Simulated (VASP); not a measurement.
# AlAs in VASP: how settings move the PBE single point

Aim: see what changed inputs do to the PBE single point of AlAs built on the zincblende prototype.

The runs shown are made with VASP 6.6.1. PAW datasets, plane waves. Calculated at 0 K for a non-magnetic cell.

## 1. The system as given

The cell comes from an earlier relaxation with r2SCAN in another program.

The symmetry is F-43m (No. 216, cubic); conventional cell a = 5.678 Å, 22.88 Å³ an atom. Near Al stand 4 As at 2.46 Å; near As stand 4 Al at 2.46 Å.

Coordinates:

```cif
data_structure
_symmetry_space_group_name_H-M 'P 1'
_symmetry_Int_Tables_number 1
_cell_length_a 4.0148
_cell_length_b 4.0148
_cell_length_c 4.0148
_cell_angle_alpha 60.000
_cell_angle_beta 60.000
_cell_angle_gamma 60.000
_cell_volume 45.76
loop_
_atom_site_label
_atom_site_type_symbol
_atom_site_fract_x
_atom_site_fract_y
_atom_site_fract_z
_atom_site_occupancy
Al1 Al 0.00000 0.00000 0.00000 1
As1 As 0.25000 0.25000 0.25000 1
```

## 2. Baseline

Contents of INCAR:

```
ENCUT = 520.000000
SIGMA = 0.020000
EDIFF = 1.00e-07
GGA = PE
PREC = Accurate
IBRION = -1
ISIF = 2
ISMEAR = -1
NBANDS = 11
NELM = 120
NSW = 0
LASPH = .TRUE.
LCHARG = .TRUE.
LELF = .TRUE.
LWAVE = .FALSE.
LREAL = .FALSE.
```

Contents of KPOINTS:

```
KPOINTS created by Atomic Simulation Environment
0
Gamma
8 8 8
0 0 0
```

Contents of POSCAR:

```
Al As
 1.0000000000000000
     0.0000000000000000    2.8389246376776147    2.8389246376776147
     2.8389246376776147    0.0000000000000000    2.8389246376776147
     2.8389246376776147    2.8389246376776147    0.0000000000000000
 Al  As
   1   1
Cartesian
  0.0000000000000000  0.0000000000000000 -0.0000000000000000
  1.4194623188388074  1.4194623188388074  1.4194623188388074
```

A file KPOINTS_OPT adds named points for the levels; it doesn't enter the self-consistent loop.

Potentials: the recommended PBE PAW datasets, 8 valence electrons.

Started as:

```console
$ mpirun -np 1 vasp_std
```

## 3. Variant 1

Contents of INCAR:

```
ENCUT = 520.000000
SIGMA = 0.020000
EDIFF = 1.00e-07
GGA = PE
IBRION = -1
ISIF = 2
ISMEAR = -1
NBANDS = 11
NSW = 0
LASPH = .TRUE.
LCHARG = .FALSE.
LWAVE = .FALSE.
LREAL = .FALSE.
PREC = Single
NELM = 73
```

KPOINTS is that of step 2.

POSCAR is that of step 2.

## 4. Variant 2

INCAR, as its differences from that of step 2:

```diff
@@ -12,4 +12,3 @@
 LASPH = .TRUE.
-LCHARG = .TRUE.
-LELF = .TRUE.
+LCHARG = .FALSE.
 LWAVE = .FALSE.
```

Contents of KPOINTS:

```
KPOINTS created by Atomic Simulation Environment
0
Gamma
12 12 12
0 0 0
```

POSCAR is that of step 2.

Q: Predict the outcome of this session. Wanted: for each run, changed; ending; energy change; pressure; electronic steps; usable.

**Answer**, as computed:

| run | changed | ending | energy change (meV/atom) | pressure (GPa) | gap on the mesh (eV; negative: overlap) | electronic steps | time | usable |
| --- | --- | --- | --- | --- | --- | --- | --- | --- |
| ref. | – | converged | 0 | 2.1 | 1.45 | 14 | 22 s | yes |
| 1 | PREC = Single, NELM = 73 | converged | 0.0 | 2.1 | 1.45 | 14 | 15 s | yes |
| 2 | mesh 12×12×12 | converged | -0.8 | 2.1 | 1.45 | 14 | 36 s | yes |

Of 2 altered inputs, 2 gave usable results. Among the usable ones with comparable energies, «mesh 12×12×12» moves the energy most, by -0.8 meV/atom.

Timing: 3 timed runs behind this (inputs of 2 atoms) took 15 to 36 s of wall time each, on one MPI rank of Intel Xeon Platinum 8488C. Of these: PBE single point, 22 s. The hosts were shared, so the times are rough.
